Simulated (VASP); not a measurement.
# MgO, ion-clamped dielectric tensor: which settings are enough?

MgO, Fm-3m (no. 225), 2 atoms in the cell. LDA, ion-clamped dielectric tensor and Born charges; PAW potentials Mg, O (LDA set). VASP 6.6.1.

Wanted: ion-clamped dielectric constant, mean within 1 %; Born charges within 0.02 e.

Geometry: relaxed with this functional.

POSCAR:
```
MgO
1.0
    0.0000000000      2.0719143839      2.0719143839
    2.0719143839      0.0000000000      2.0719143839
    2.0719143839      2.0719143839      0.0000000000
Mg O
1 1
Direct
    0.0000000000      0.0000000000      0.0000000000
    0.5000000000      0.5000000000      0.5000000000
```

The series start from k mesh: 10x10x10; Plane-wave cutoff (eV): 520; SCF threshold (eV): 1e-8; Precision mode: Accurate; Method: perturbation theory (LEPSILON). Each series keeps the choices made before it, and each single choice may use up half of a tolerance.

## k mesh

| k mesh | Ion-clamped dielectric constant, mean | Born charges, largest deviation (e) | SCF iterations | Time (s) |
|---|---|---|---|---|
| 6x6x6 | 3.112 | 0.003 | 75 | 21 |
| 8x8x8 | 3.094 | 0.000 | 86 | 31 |
| 10x10x10 | 3.092 | 0.000 | 80 | 54 |
| 12x12x12 | 3.091 | 0.000 | 74 | 57 |
| 16x16x16 (reference) | 3.091 | 0.000 | 83 | 123 |

## Plane-wave cutoff (eV)

| Plane-wave cutoff (eV) | Ion-clamped dielectric constant, mean | Born charges, largest deviation (e) | SCF iterations | Time (s) |
|---|---|---|---|---|
| 320 | 3.06 | 0.026 | 81 | 24 |
| 400 | 3.087 | 0.003 | 82 | 30 |
| 460 | 3.092 | 0.001 | 86 | 29 |
| 520 | 3.094 | 0.000 | 86 | 31 |
| 640 (reference) | 3.093 | 0.000 | 76 | 36 |

## SCF threshold (eV)

| SCF threshold (eV) | Ion-clamped dielectric constant, mean | Born charges, largest deviation (e) | SCF iterations | Time (s) |
|---|---|---|---|---|
| 0.0001 | 3.162 | 0.063 | 43 | 16 |
| 1e-5 | 3.087 | 0.001 | 62 | 18 |
| 1e-6 | 3.087 | 0.000 | 64 | 24 |
| 1e-7 | 3.087 | 0.000 | 71 | 27 |
| 1e-8 (reference) | 3.087 | 0.000 | 82 | 30 |

## Precision mode

| Precision mode | Ion-clamped dielectric constant, mean | Born charges, largest deviation (e) | SCF iterations | Time (s) |
|---|---|---|---|---|
| Accurate | 3.087 | 0.000 | 62 | 18 |
| Normal | 3.087 | 0.000 | 62 | 8.9 |
| Single | 3.087 | 0.000 | 62 | 22 |

## Method

| Method | Ion-clamped dielectric constant, mean | Born charges, largest deviation (e) | SCF iterations | Time (s) |
|---|---|---|---|---|
| perturbation theory (LEPSILON) | 3.087 | 0.000 | 62 | 8.9 |
| LEPSILON with LPEAD | 3.086 | 0.004 | 47 | 12 |
| LEPSILON with LPEAD, IPEAD 2 | 3.076 | 0.004 | 47 | 13 |

## Question

The rows run from the loosest to the tightest (no order: precision mode, method). For each series: choose the loosest value from which every tighter one stays within half of the tolerance; where there is no order, keep the first row unless others stay within half of the tolerance and take at least 30 % less time, and then take the fastest.

## Answer

- k mesh: 8x8x8
- Plane-wave cutoff (eV): 400
- SCF threshold (eV): 1e-5
- Precision mode: Normal
- Method: perturbation theory (LEPSILON)

## All choices together

| Input | Ion-clamped dielectric constant, mean | Born charges, largest deviation (e) |
|---|---|---|
| program defaults, k mesh 6x6x6 (naive) | 3.097 | 0.001 |
| chosen settings | 3.087 | 0.003 |
| reference settings throughout | 3.09 | 0.000 |

The tolerance is met.

## The input

INCAR:
```
SYSTEM = MgO
PREC     = Normal         ! precision mode
ENCUT    = 400            ! plane-wave cutoff, eV
EDIFF    = 1E-5           ! SCF threshold, eV
ISMEAR   = 0              ! smearing method
SIGMA    = 0.02           ! smearing width, eV
LREAL    = .False.        ! projectors in reciprocal space
LASPH    = .True.         ! aspherical terms in the spheres
ALGO     = Normal         ! electronic algorithm
NELM     = 120            ! most SCF steps
LWAVE    = .False.        ! write WAVECAR
LCHARG   = .False.        ! write CHGCAR
GGA      = CA             ! functional
LEPSILON = .True.         ! dielectric tensor by DFPT
KPAR     = 2             
```

KPOINTS:
```
Automatic mesh
0
Gamma
  8 8 8
  0 0 0
```

Commands:
```
cat potpaw_LDA.64/Mg/POTCAR potpaw_LDA.64/O/POTCAR > POTCAR
mpirun -np 2 vasp_std > vasp.out
```

The naive input happens to agree within the tolerance here, in 5.3 s.

Limits: differences of forces, stresses or dipoles magnify SCF noise, so a threshold of 1e-7 eV is safer than a looser one that happens to pass; the cell was relaxed beforehand at a higher cutoff and on a dense mesh; whether these settings would do for relaxing it wasn't tried.

The chosen input took VASP 6.6.1 8.9 s on 2 cores (Intel Xeon Platinum 8259CL @ 2.50GHz (Skylake/Cascade Lake)), a shared host.

## An input that fails: one k point for a small cell

It runs to its end, but against the unchanged starting input it is off by 1139 % in the ion-clamped dielectric constant, mean, 5.829 e in the Born charges.

k mesh: 10 × 10 × 10 becomes 1 × 1 × 1.

Changes against the starting input:
```
- KPAR = 2
+ KPAR = 1
```
